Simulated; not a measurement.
**TiO, rocksalt type: two electronic states of one cell**

An SCF can end in more than one state. Here TiO, rocksalt type, a known structure type filled with other elements, at an estimated volume, is run from each state found earlier: which lies lowest, and what else changes?

Program: an electronic-structure code. Level of theory: DFT, r2SCAN, plane waves, PAW. These are calculated values, not measurements.

## (1) The system as given

Symmetry: Fm-3m, No. 225, cubic system. Conventional cell: a = 4.516 Å, b = 4.516 Å, c = 4.516 Å, α = 90.00°, β = 90.00°, γ = 90.00°. Ti (site symmetry m-3m) is surrounded by 6 O at 2.26 Å. Around O (site symmetry m-3m) lie 6 Ti at 2.26 Å.

The coordinates stand in the input below.

The states: A, no atom with a moment over 0.3 μB (collinear spin); B, Ti1 up, Ti2 down (collinear spin). Each run reads its own saved solution as saved_state.

## (2) Run from state A

Contents of input.yaml:

```yaml
crystal:
  lattice:
    - [2.25775104, 2.25775104, 0.0]
    - [-2.25775104, 2.25775104, 0.0]
    - [0.0, 0.0, 4.51550208]
  atoms:
    - { symbol: Ti, position: [0.0, 0.0, 0.0], spin: 2.0 }
    - { symbol: Ti, position: [0.5, 0.5, 0.5], spin: 2.0 }
    - { symbol: O, position: [0.0, 0.0, 0.5] }
    - { symbol: O, position: [0.5, 0.5, 0.0] }
kpoints:
  mp_grid: { grid: [7, 7, 5], shift: [0, 0, 0] }
magnetization:
  spin_polarized: true
scf:
  occupations: { method: fermi_dirac, width: 0.0358 }
  lower_state_search: "off"
  max_iter: 200
hamiltonian:
  pseudopotentials: { kind: paw }
  xc: r2scan
basis:
  ecutwfc: 500
  fft_grid_basis: typed
output:
  forces: true
  stress: true
  eigenvalues: true
  bader: true
  populations: true
  elf: true
  write_potential: true
  volumetric_format: npy
  dos:
    e_range: [-12, 8]
    de: 0.05
    projected: { site_lists: { O: [O], Ti: [Ti] } }
checkpoint:
  read: saved_state
```

Output:

```text
Warning: RAYON_NUM_THREADS=1 ignored (pool sized by the plan → 1); use --threads N
Engine: dft, aarch64-unknown-linux-gnu
Pseudopotentials: kind: paw
Pseudopotential: Ti, paw, valence charge 12, recommended cutoff 500 eV (meta_gga), Ti.paw
Pseudopotential: O, paw, valence charge 6, recommended cutoff 500 eV (meta_gga), O.paw
Functional definition: r2SCAN
  parameter k0 = 0.174
  parameter k1 = 0.065
  parameter a1 = 4.9479
  exchange = r2scan_x(k0 = k0, k1 = k1, a1 = a1)
  correlation = r2scan_c
Crystal: 4 atoms, lattice volume = 46.035 Å³
Basis set: ecut = 500 eV, 1149 PW (Γ), exchange–correlation on 96×96×144 points (64 copies of the dense FFT grid, shifted against one another)
Bands: 24, of which v1, the nominal top of the filled ones, is band 18 counted from 1 (17 counted from 0)
Symmetry: 32 space group operations
Space group: Fm-3m (ITA 225), of the structure as read, at distance tolerance 3.6e-5 Å
Magnetic group: BNS 225.116 (UNI 1618), of the structure as read, at distance tolerance 3.6e-5 Å
k-points: 30 of 245
Non-local potential: Ti, projectors of the file, l = 0: 3, l = 1: 2, l = 2: 3, l = 3: 1
Non-local potential: O, projectors of the file, l = 0: 2, l = 1: 2, l = 2: 1
PAW form: soft (Blöchl's): semilocal exchange-correlation on the pseudo side does not see the compensation charge
PAW frozen core: Ti, regenerated for the run's functional (the file was generated under x = pbe(κ = 0.804, μ = 0.2195149727645171), c = pbe(β = 0.06672455060314922))
PAW frozen core: O, regenerated for the run's functional (the file was generated under x = pbe(κ = 0.804, μ = 0.2195149727645171), c = pbe(β = 0.06672455060314922))
PAW one-centre angular grid: Ti, 590 points (default); XC on 160 Gauss nodes
PAW one-centre angular grid: O, 302 points (default); XC on 160 Gauss nodes
Initial density: read from a saved state, or passed on in memory by an earlier SCF of this step, an earlier step, the calling program or the single point that the run made first
Starting moments: Σ|m| = 4 μB on 2 of 4 sites; this step starts from the density that it was given
Initial wavefunctions: pseudopotential atomic-orbital guess
Functional: x = r2scan, c = r2scan; τ floored in thin density (d = 2e-4 eV/Å³)
iter 1 solved again at ethr=1.90e-6 eV; its pass at ethr=3.10e-3 eV (dr2=6.84e-4 eV) is discarded
SCF iter   1: F=-6149.908806 eV  HF=-6149.857274 eV  |F-HF|=5.15e-2  |Δ(HF+E_count)|=         —  Δρ=4.66e-3 (↑4.48e-3 ↓4.66e-3)  dr2=6.80e-4  dr2_τ=1.94e-3  dr2_m=6.77e-3  M=0.746 μB ∫|m|=0.748 μB  β_m=0.30  ethr=1.90e-6  ⟨swp⟩=1.9  Hψ=8003  notcnv=0
preconditioner: auto → Kerker (q_TF=auto, 2.619 Å⁻¹)  [metal: Δε(μ)=0.015 eV  Ē_g=10.038 eV  σ=0.036 eV  W_gap=0.10  n_scr=14 (ndim 8)  ℏωp=24.5 eV  f_vac=0.000  D(μ)=5.19/eV (n_scr^D=66)]
spin=Collinear: Kerker preconditioning applied to the charge; magnetization (m = ρ↑ − ρ↓) channel mixes plain (no charge-response kernel on spin).
SCF iter   2: F=-6149.915611 eV  HF=-6149.894443 eV  |F-HF|=2.12e-2  |Δ(HF+E_count)|=   3.72e-2  Δρ=5.16e-3 (↑5.16e-3 ↓5.12e-3)  dr2=3.97e-4  dr2_τ=6.66e-4  dr2_m=1.00e-2  M=0.657 μB ∫|m|=0.658 μB  β_m=0.30  ethr=1.89e-6  ⟨swp⟩=2.0  Hψ=3121  notcnv=0  κ⁻¹=1.0e0(r=1)
SCF iter   3: F=-6149.921993 eV  HF=-6149.907689 eV  |F-HF|=1.43e-2  |Δ(HF+E_count)|=   1.32e-2  Δρ=5.68e-3 (↑5.68e-3 ↓5.38e-3)  dr2=1.86e-4  dr2_τ=3.61e-4  dr2_m=1.27e-2  M=0.570 μB ∫|m|=0.571 μB  β_m=0.30  ethr=1.10e-6  ⟨swp⟩=2.0  Hψ=3043  notcnv=0  κ⁻¹=2.4e-1(r=2)
SCF iter   4: F=-6149.928717 eV  HF=-6149.916229 eV  |F-HF|=1.25e-2  |Δ(HF+E_count)|=   8.54e-3  Δρ=6.14e-3 (↑6.14e-3 ↓5.71e-3)  dr2=1.72e-4  dr2_τ=2.94e-4  dr2_m=1.48e-2  M=0.483 μB ∫|m|=0.486 μB  β_m=0.30  ethr=5.16e-7  ⟨swp⟩=2.0  Hψ=2840  notcnv=0  κ⁻¹=1.9e-3(r=3)
SCF iter   5: F=-6149.935210 eV  HF=-6149.923170 eV  |F-HF|=1.20e-2  |Δ(HF+E_count)|=   6.94e-3  Δρ=6.21e-3 (↑6.21e-3 ↓5.92e-3)  dr2=1.03e-4  dr2_τ=2.74e-4  dr2_m=1.55e-2  M=0.405 μB ∫|m|=0.409 μB  β_m=0.30  ethr=4.79e-7  ⟨swp⟩=2.0  Hψ=2789  notcnv=0  κ⁻¹=1.3e-3(r=4)
SCF iter   6: F=-6149.940747 eV  HF=-6149.930149 eV  |F-HF|=1.06e-2  |Δ(HF+E_count)|=   6.98e-3  Δρ=6.09e-3 (↑6.09e-3 ↓5.68e-3)  dr2=1.40e-4  dr2_τ=2.19e-4  dr2_m=1.46e-2  M=0.339 μB ∫|m|=0.345 μB  β_m=0.30  ethr=2.85e-7  ⟨swp⟩=2.0  Hψ=2810  notcnv=0  κ⁻¹=1.1e-3(r=5)
SCF iter   7: F=-6149.944783 eV  HF=-6149.936025 eV  |F-HF|=8.76e-3  |Δ(HF+E_count)|=   5.88e-3  Δρ=5.46e-3 (↑5.46e-3 ↓5.28e-3)  dr2=2.86e-5  dr2_τ=1.63e-4  dr2_m=1.22e-2  M=0.291 μB ∫|m|=0.297 μB  β_m=0.30  ethr=2.85e-7  ⟨swp⟩=2.0  Hψ=2797  notcnv=0  κ⁻¹=4.0e-5(r=6)
SCF iter   8: F=-6149.947419 eV  HF=-6149.940803 eV  |F-HF|=6.62e-3  |Δ(HF+E_count)|=   4.78e-3  Δρ=4.78e-3 (↑4.59e-3 ↓4.78e-3)  dr2=2.92e-5  dr2_τ=1.15e-4  dr2_m=9.26e-3  M=0.255 μB ∫|m|=0.263 μB  β_m=0.30  ethr=7.94e-8  ⟨swp⟩=2.3  Hψ=2603  notcnv=0  κ⁻¹=1.7e-5(r=7)
SCF iter   9: F=-6149.949188 eV  HF=-6149.944389 eV  |F-HF|=4.80e-3  |Δ(HF+E_count)|=   3.59e-3  Δρ=4.06e-3 (↑4.06e-3 ↓3.95e-3)  dr2=1.13e-5  dr2_τ=8.16e-5  dr2_m=6.77e-3  M=0.229 μB ∫|m|=0.236 μB  β_m=0.30  ethr=7.94e-8  ⟨swp⟩=2.1  Hψ=2576  notcnv=0  κ⁻¹=9.4e-6(r=8)
SCF iter  10: F=-6149.950364 eV  HF=-6149.946980 eV  |F-HF|=3.38e-3  |Δ(HF+E_count)|=   2.59e-3  Δρ=3.47e-3 (↑3.47e-3 ↓3.30e-3)  dr2=2.56e-5  dr2_τ=5.70e-5  dr2_m=4.83e-3  M=0.208 μB ∫|m|=0.214 μB  β_m=0.30  ethr=3.14e-8  ⟨swp⟩=2.0  Hψ=2574  notcnv=0  κ⁻¹=1.0e-5(r=8)
SCF iter  11: F=-6149.951213 eV  HF=-6149.948818 eV  |F-HF|=2.40e-3  |Δ(HF+E_count)|=   1.84e-3  Δρ=2.97e-3 (↑2.97e-3 ↓2.77e-3)  dr2=3.46e-5  dr2_τ=4.11e-5  dr2_m=3.47e-3  M=0.189 μB ∫|m|=0.196 μB  β_m=0.30  ethr=3.14e-8  ⟨swp⟩=2.0  Hψ=2572  notcnv=0  κ⁻¹=2.7e-5(r=8)
SCF iter  12: F=-6149.951868 eV  HF=-6149.950128 eV  |F-HF|=1.74e-3  |Δ(HF+E_count)|=   1.31e-3  Δρ=2.54e-3 (↑2.54e-3 ↓2.36e-3)  dr2=2.79e-5  dr2_τ=3.04e-5  dr2_m=2.53e-3  M=0.173 μB ∫|m|=0.179 μB  β_m=0.30  ethr=3.14e-8  ⟨swp⟩=2.0  Hψ=2616  notcnv=0  κ⁻¹=2.9e-6(r=8)
SCF iter  13: F=-6149.952381 eV  HF=-6149.951093 eV  |F-HF|=1.29e-3  |Δ(HF+E_count)|=   9.64e-4  Δρ=2.24e-3 (↑2.24e-3 ↓2.01e-3)  dr2=4.22e-5  dr2_τ=2.34e-5  dr2_m=1.90e-3  M=0.159 μB ∫|m|=0.164 μB  β_m=0.90  ethr=3.14e-8  ⟨swp⟩=2.0  Hψ=2652  notcnv=0
Mixer restart at iter 13: flushing history
spin-set hold released at iteration 13 (site moments contracting): the magnetisation degrees of freedom join the quasi-Newton model from the next iteration; the mixer history was flushed
SCF iter  14: F=-6149.953270 eV  HF=-6149.952144 eV  |F-HF|=1.13e-3  |Δ(HF+E_count)|=   1.05e-3  Δρ=1.10e-3 (↑1.10e-3 ↓9.49e-4)  dr2=2.42e-5  dr2_τ=1.60e-5  dr2_m=4.40e-4  M=0.129 μB ∫|m|=0.134 μB  β_m=1.20  ethr=3.14e-8  ⟨swp⟩=2.6  Hψ=2692  notcnv=0  κ⁻¹=1.0e0(r=1)
SCF iter  15: F=-6149.954205 eV  HF=-6149.953008 eV  |F-HF|=1.20e-3  |Δ(HF+E_count)|=   8.64e-4  Δρ=4.84e-4 (↑4.84e-4 ↓4.04e-4)  dr2=1.05e-5  dr2_τ=4.40e-6  dr2_m=8.15e-5  M=0.087 μB ∫|m|=0.091 μB  β_m=1.20  ethr=3.14e-8  ⟨swp⟩=3.0  Hψ=2993  notcnv=0  defer=1  κ⁻¹=1.9e-2(r=2)
SCF iter  16: F=-6149.954781 eV  HF=-6149.954033 eV  |F-HF|=7.48e-4  |Δ(HF+E_count)|=   1.03e-3  Δρ=1.35e-4 (↑1.35e-4 ↓1.14e-4)  dr2=2.96e-6  dr2_τ=3.22e-7  dr2_m=5.72e-6  M=0.050 μB ∫|m|=0.051 μB  β_m=1.20  ethr=2.91e-8  ⟨swp⟩=2.8  Hψ=2847  notcnv=0  defer=1  κ⁻¹=4.0e-3(r=3)
SCF iter  17: F=-6149.954946 eV  HF=-6149.954644 eV  |F-HF|=3.02e-4  |Δ(HF+E_count)|=   6.10e-4  Δρ=9.87e-5 (↑9.87e-5 ↓9.73e-5)  dr2=1.10e-6  dr2_τ=1.94e-7  dr2_m=3.69e-6  M=0.032 μB ∫|m|=0.034 μB  β_m=1.20  ethr=8.22e-9  ⟨swp⟩=2.2  Hψ=2649  notcnv=0  defer=1  κ⁻¹=5.3e-4(r=4)
SCF iter  18: F=-6149.955050 eV  HF=-6149.955004 eV  |F-HF|=4.68e-5  |Δ(HF+E_count)|=   3.60e-4  Δρ=4.22e-5 (↑2.69e-5 ↓4.22e-5)  dr2=4.43e-7  dr2_τ=2.77e-8  dr2_m=3.65e-7  M=0.012 μB ∫|m|=0.013 μB  β_m=1.20  ethr=3.06e-9  ⟨swp⟩=3.0  Hψ=3004  notcnv=0  defer=1  κ⁻¹=8.4e-5(r=5)
SCF iter  19: F=-6149.955060 eV  HF=-6149.955044 eV  |F-HF|=1.65e-5  |Δ(HF+E_count)|=   4.00e-5  Δρ=3.52e-5 (↑3.01e-5 ↓3.52e-5)  dr2=1.01e-7  dr2_τ=2.37e-8  dr2_m=4.08e-7  M=0.008 μB ∫|m|=0.009 μB  β_m=1.20  ethr=1.23e-9  ⟨swp⟩=2.0  Hψ=2607  notcnv=0  defer=1  κ⁻¹=7.2e-5(r=6)
SCF iter  20: F=-6149.955068 eV  HF=-6149.955065 eV  |F-HF|=2.05e-6  |Δ(HF+E_count)|=   2.18e-5  Δρ=9.06e-6 (↑6.84e-6 ↓9.06e-6)  dr2=2.86e-8  dr2_τ=1.46e-9  dr2_m=1.43e-8  M=0.002 μB ∫|m|=0.002 μB  β_m=1.20  ethr=2.78e-10  ⟨swp⟩=9.4  Hψ=8987  notcnv=0  κ⁻¹=1.8e-5(r=7)
SCF iter  21: F=-6149.955068 eV  HF=-6149.955068 eV  |F-HF|=1.80e-7  |Δ(HF+E_count)|=   2.50e-6  Δρ=4.38e-6 (↑4.38e-6 ↓3.01e-6)  dr2=4.73e-9  dr2_τ=2.89e-10  dr2_m=3.80e-9  M=0.001 μB ∫|m|=0.001 μB  β_m=0.75  ethr=7.94e-11  ⟨swp⟩=8.1  Hψ=8473  notcnv=0  κ⁻¹=2.7e-6(r=8)
iter 22 did not close the SCF: its close was put off for a magnetic moment that had not settled (scf_convergence_deferred on its scf_iter line)
SCF iter  22: F=-6149.955068 eV  HF=-6149.955068 eV  |F-HF|=4.44e-9  |Δ(HF+E_count)|=   2.57e-7  Δρ=1.34e-6 (↑1.27e-6 ↓1.34e-6)  dr2=1.32e-9  dr2_τ=3.43e-11  dr2_m=7.87e-11  M=-0.000 μB ∫|m|=0.000 μB  β_m=1.20  ethr=1.31e-11  ⟨swp⟩=7.4  Hψ=7286  notcnv=0  κ⁻¹=2.1e-6(r=8)
iter 23 did not close the SCF: its close was put off for a magnetic moment that had not settled (scf_convergence_deferred on its scf_iter line)
SCF iter  23: F=-6149.955068 eV  HF=-6149.955068 eV  |F-HF|=3.25e-8  |Δ(HF+E_count)|=   4.08e-8  Δρ=1.29e-6 (↑1.17e-6 ↓1.29e-6)  dr2=1.36e-10  dr2_τ=3.59e-11  dr2_m=5.77e-10  M=-0.000 μB ∫|m|=0.000 μB  β_m=1.20  ethr=3.67e-12  ⟨swp⟩=4.3  Hψ=6913  notcnv=0  κ⁻¹=1.3e-6(r=8)
iter 24 did not close the SCF: its close was put off for a magnetic moment that had not settled (scf_convergence_deferred on its scf_iter line)
SCF iter  24: F=-6149.955068 eV  HF=-6149.955068 eV  |F-HF|=9.66e-9  |Δ(HF+E_count)|=   3.35e-8  Δρ=4.45e-7 (↑3.80e-7 ↓4.45e-7)  dr2=6.08e-11  dr2_τ=4.89e-12  dr2_m=4.52e-11  M=-0.000 μB ∫|m|=0.000 μB  β_m=1.20  ethr=1.00e-12  ⟨swp⟩=4.2  Hψ=6676  notcnv=0  κ⁻¹=3.8e-6(r=8)
iter 25 did not close the SCF: its close was put off for a magnetic moment that had not settled (scf_convergence_deferred on its scf_iter line)
SCF iter  25: F=-6149.955068 eV  HF=-6149.955068 eV  |F-HF|=4.07e-9  |Δ(HF+E_count)|=   7.12e-9  Δρ=4.15e-7 (↑4.01e-7 ↓4.15e-7)  dr2=1.80e-11  dr2_τ=3.84e-12  dr2_m=6.23e-11  M=-0.000 μB ∫|m|=0.000 μB  β_m=1.20  ethr=1.00e-12  ⟨swp⟩=3.5  Hψ=6097  notcnv=0  κ⁻¹=1.5e-6(r=8)
SCF iter  26: F=-6149.955068 eV  HF=-6149.955068 eV  |F-HF|=2.67e-10  |Δ(HF+E_count)|=   5.47e-9  Δρ=1.19e-7 (↑1.19e-7 ↓1.13e-7)  dr2=2.30e-12  dr2_τ=4.11e-13  dr2_m=4.22e-12  M=-0.000 μB ∫|m|=0.000 μB  ethr=1.00e-12  ⟨swp⟩=3.9  Hψ=6561  notcnv=0
WARN: the starting moments were not kept: the SCF closed with an absolute magnetisation of 2.9e-5 μB, where they sum to 4 μB in size (2 sites). That is at most 0.1 of that sum. Measured as dr2_m measures the in/out step, that magnetisation stands 2.6e-10 eV from none, at or under the dr2_threshold of 1.0e-7 eV: it is no larger than a step whose dr2_m would equal this threshold. The system may hold no moment; this SCF shows only that its start led to no more than that. This SCF took its magnetisation from a saved state (the deck's checkpoint.read, a session's seed or a resume), or from the single point or search that the run made first, and not from the starting moments. Where the run's atoms have moved since that state, how it is taken is a key of its own (checkpoint.density_extrapolation: follow_atoms, where typed, takes the whole of its magnetisation to them with its atoms, but for some exceptions; the density_extrapolation keyword of a session's seed is the same key). To be rid of a resumed run's state, run its deck in a fresh run directory. To be rid of the state of a single point that the run made first, give starting moments in the input or, where a deck that gives them still makes one, type scf.lower_state_search: off. To try another start, run it without that state.
SCF 1 converged in 26 iterations: F = -6149.955068 eV  dr2 = 2.30e-12
this state was not tested for a lower state beside it, because the mixer in use, unlike msr1, does not test its closes by its own steps (another_mixer; see scf.mixing.algorithm and scf.lower_state_search)
SCF converged after 26 iterations
Magnetization: -0.0000 μB (18.0000 up, 18.0000 down)
Absolute magnetization: 0.0000 μB (∫|ρ↑−ρ↓|, with the PAW one-centre terms)
Spin contamination: 0.0000 ħ² per cell (⟨S²⟩ above its minimum at these occupations)
Per-site moments (μB) at R_I (Å): [(-1.0918941730474151e-5, 0.931322304), (-1.0918941730474151e-5, 0.931322304), (-3.603694151446116e-7, 0.931322304), (-3.603694151446116e-7, 0.931322304)]
Free energy (F): -6149.955068 eV
Harris-Foulkes:  -6149.955068 eV  (|F-HF|=2.67e-10)
Internal energy: -6149.948033 eV  (E = F + TS)
E sigma→0 (E₀):  -6149.951551 eV
Entropy (-TS):   -0.007035 eV (-1.759 meV/atom)
Fermi energy:    14.643854 eV
--- Per-component energies (eV) ---
  E_band       = -321.788826
  E_kinetic    = 892.642004
  E_local      = -2066.124115  (includes V_loc(G=0)·N_el)
  E_nonlocal   = 113.620237
  E_hartree    = 808.050799
  E_xc         = -331.349278
  E_vxc        = -474.576232  (∫ρ·V_xc dr)
  E_paw        = -2434.057033  (= ΣΔE_a)
  E_vpaw       = -434.984910  (= ΣTr[D̂ρ^β])
  E_aug_tail   = 0.002232  (compensation charges beyond the density's cutoff)
  E_vtau       = 31.530356  (kinetic-family band-sum trace: ∫τ·v_τ [+ j·A + Jᵃ·Aᵃ] dr)
  E_ewald      = -3132.162082
  E_core_change = -0.570796  (= ΣΔE_core)
  E_smearing   = -0.007035  (= −TS)
  E_closure    = 0.000000  (closes the sum)
  Σ components = -6149.955068   (vs F -6149.955068, Δ=0.00e0)
--- Forces (eV/Å), atoms counted from 1 ---
  atom   1  Ti     0.00000000     0.00000000     0.00000000
  atom   2  Ti    -0.00000000     0.00000000    -0.00000000
  atom   3  O     -0.00000000    -0.00000000    -0.00000000
  atom   4  O      0.00000000    -0.00000000     0.00000000
  max |Σ_I F_I| component: 1.24e-29 eV/Å
--- Stress (GPa, compression-positive) ---
      -29.286267       0.000000       0.000000
        0.000000     -29.286267       0.000000
        0.000000       0.000000     -29.007849
  P = ⅓ Tr σ = -29.1935 GPa (-291.935 kbar)
--- Band table (eV; the first three rows and the last of 60) ---
  k-point 0 ↑: bands = ["-45.9331", "-45.8772", "-21.2895", "-21.1261", "-21.1261", "-21.0179", "-21.0179", "-21.0123", "-7.9509", "-7.3832", "6.8407", "8.4418", "8.4418", "9.1527", "9.1527", "9.1539", "11.8604", "13.8396", "13.8400", "13.8400", "14.7443", "15.1411", "15.1481", "15.9745"]
  k-point 1 ↑: bands = ["-45.9278", "-45.8825", "-21.2699", "-21.1157", "-21.1157", "-21.0461", "-21.0283", "-21.0283", "-7.8432", "-7.3792", "6.7064", "8.3771", "8.4568", "8.4568", "9.0065", "9.0065", "12.0186", "13.6104", "14.1914", "14.1914", "15.0603", "15.2157", "15.8895", "16.0517"]
  k-point 2 ↑: bands = ["-45.9137", "-45.8965", "-21.2121", "-21.1268", "-21.0886", "-21.0886", "-21.0552", "-21.0552", "-7.6096", "-7.4293", "6.6630", "7.2252", "8.5365", "8.5365", "8.7330", "8.7330", "12.4576", "13.0600", "14.9651", "14.9651", "15.4158", "15.4737", "15.6729", "15.6748"]
  k-point 29 ↓: bands = ["-45.8789", "-45.8780", "-21.2493", "-21.2295", "-21.2119", "-21.1782", "-21.1180", "-21.1116", "-7.2222", "-7.2138", "6.8889", "7.1108", "7.1573", "7.5699", "7.6102", "7.7392", "13.7964", "13.8856", "15.0439", "15.0747", "16.0482", "16.0744", "16.1410", "16.1982"]
--- Löwdin populations: 4 sites ---
  site symbol       q [e]    m [muB]
     0     Ti     11.1090    -0.0000
     1     Ti     11.1090    -0.0000
     2      O      6.8136    -0.0000
     3      O      6.8136    -0.0000
  spilling = 0.004301 (of n_electrons = 36.000000)
--- Bader charges: 4 sites ---
  site symbol  charge [e]  shift [e]    m [muB]
     0     Ti      1.5860     0.0011     0.0000
     1     Ti      1.5860     0.0011     0.0000
     2      O     -1.5860     0.0011     0.0000
     3      O     -1.5860     0.0011     0.0000
  estimated error of the sums over rays = 3.6e-4 e
```

It took 45 s on 1 thread of an Arm CPU, shared host; peak memory 0.45 GiB.

## (3) State A: levels and charges

Counts of states in windows (eV from the Fermi level; tetrahedra), total and projected:

```csv
from,to,total,O p,Ti d
-8.0,-7.0,3.57,2.87,0.45
-7.0,-6.0,6.01,5.04,0.85
-6.0,-5.0,0.31,0.29,0.02
-5.0,-4.0,0.00,0.00,0.00
-4.0,-3.0,0.00,0.00,0.00
-3.0,-2.0,0.19,0.01,0.18
-2.0,-1.0,1.12,0.07,1.03
-1.0,0.0,2.67,0.20,2.42
```

The bands computed are complete only to about 1.0 eV above the Fermi level.

By element, from the tables in the log (a charge is positive for electrons lost): Löwdin charges also hold the electrons that the projection spills.

```
element  atoms  Bader charge (e)  Bader volume (Å³)  Löwdin charge (e)
     Ti      2             +1.59               10.3              +0.89
      O      2             -1.59               12.7              -0.81
```

The Löwdin projection spills 0.4 % of the electrons and depends on the orbitals chosen; where it disagrees with Bader's partition, neither is an observable.

[end of part 1 of 2]
